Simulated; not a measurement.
# Al started on a Li site next to Al started on a Li site in rocksalt LiCl, 64 atoms, charge 0

All numbers come from an electronic-structure code (PAW, plane waves, no spin–orbit coupling) at the single k point (¼, ¼, ¼) without its symmetry partners. The atoms were relaxed with PBEsol in a fixed cell; other functionals are single points on those atoms unless said otherwise. The valence top and gap of the host come from its small cell on a dense mesh, with the band extrema sought between the mesh points, lined up by the mean potential, PBEsol gap 6.34 eV, HSE06 gap 7.95 eV.

Cell: a = 10.133 Å, b = 10.133 Å, c = 10.133 Å, α = 90.00°, β = 90.00°, γ = 90.00°.

Nearest atoms after relaxation, from the placed atom (for vacancies from the middle of the vacant sites): Cl at 2.71 Å, Cl at 2.71 Å, Cl at 2.78 Å, Cl at 2.78 Å, Cl at 2.81 Å, Cl at 2.81 Å, Al at 2.81 Å, Li at 3.51 Å.

Chemical potentials μ are those of reference phases of the elements at zero temperature by the same functional (the usual solids, diamond for C, grey Sn, and the molecules H2, N2, O2, F2, Cl2, Br2 and S8).

```tsv
functional	E(defect) − E(host) − Σ nμ + q·E_VBM (eV)	monopole (eV)	alignment (eV)	formation energy at E_F = VBM (eV)	moment (μB)	wall time, shared host
PBEsol	7.77	0.00	0.00	7.77	0 (no spin)	61 s on 8 threads of Platinum 8488C (relaxation)
```

(1) Estimate the formation energy and moment that HSE06 gives on these atoms.

HSE06 one-electron levels near the gap (the ten most localised at most), from the host's valence top:

| level (eV) | spin | filling | atoms sharing it | element of the atom with most weight |
| --- | --- | --- | --- | --- |
| -0.29 | both | 2.00 | 25.9 | spread |
| -0.14 | both | 2.00 | 25.2 | spread |
| -0.05 | both | 2.00 | 23.6 | spread |
| 0.19 | both | 2.00 | 6.8 | Cl |
| 2.69 | both | 2.00 | 6.8 | Al |
| 3.93 | both | 2.00 | 5.8 | Al |
| 6.79 | both | 0.00 | 5.8 | Al |
| 7.15 | both | 0.00 | 8.6 | Al |
| 7.99 | both | 0.00 | 12.0 | Al |
| 8.12 | both | 0.00 | 9.5 | Al |

All elements are taken at their own reference at once; growth conditions shift these energies, within the limits that competing phases set.

One k point and a cell of this size can leave errors of several tenths of an eV in such numbers.

Results:

(1) 8.53 eV at E_F = VBM, moment 0 (no spin).

Hardware for the timed run behind this: 8 threads of Intel Xeon Platinum 8488C. The machine was shared with other jobs. The program was a development build.
